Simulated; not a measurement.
Structures of Ba₃Be: which is lowest?

Plane-wave DFT with scalar-relativistic PAW potentials, cutoff 420 eV, Γ-centred meshes chosen by cell and gap, Gaussian smearing with energies taken to zero width. Every cell was relaxed (cell and atoms) in a run of its own, within the symmetry of its start. Functional: PBE.

Relaxed structures (starts from databases or built by putting these elements on another compound's sites):
A. P6/mmm, 4 atoms in the computed cell, a = 6.268 Å, c = 5.971 Å; sites (symmetry × multiplicity) Ba -6m2 × 2 + 6/mmm × 1, Be 6/mmm × 1; start: built
B. Pm-3m, 4 atoms in the computed cell, a = 5.548 Å; sites (symmetry × multiplicity) Ba 4/mm.m × 3, Be m-3m × 1; start: built

Rank them by energy. Could pressure change the order?

| structure | group | E − E(lowest) (meV/atom) | V (Å³/atom) | gap on mesh (eV) |
| --- | --- | --- | --- | --- |
| A | P6/mmm | 0.0 | 50.79 | 0.00 |
| B | Pm-3m | 48 | 42.68 | 0.00 |

A is lowest, 48 meV/atom under B. B is denser by 8.11 Å³/atom, so pressure favours it: ΔE/ΔV, with ΔE in eV and 1 eV/Å³ = 160.2 GPa, gives about 0.9 GPa for equal enthalpy if both cells were rigid, a rough figure since the two compress differently. Other structures may lie lower than all of these, and vibrations aren't counted.

Spin-orbit coupling is left out, which matters for the bands of heavy elements.

Of two timed runs behind this (PBE cell relaxation; inputs of 4 atoms), the shorter took 17 s of wall time and the longer 48 s, on one thread of Intel Xeon 6975P-C (Granite Rapids). Launch command: `dft run input.yaml --threads 1 --pin off --max-ram 2560MiB --backend cpu --events-out ev --progress --plain --runs-dir out`. The hosts were shared with other jobs. The program was a development build.
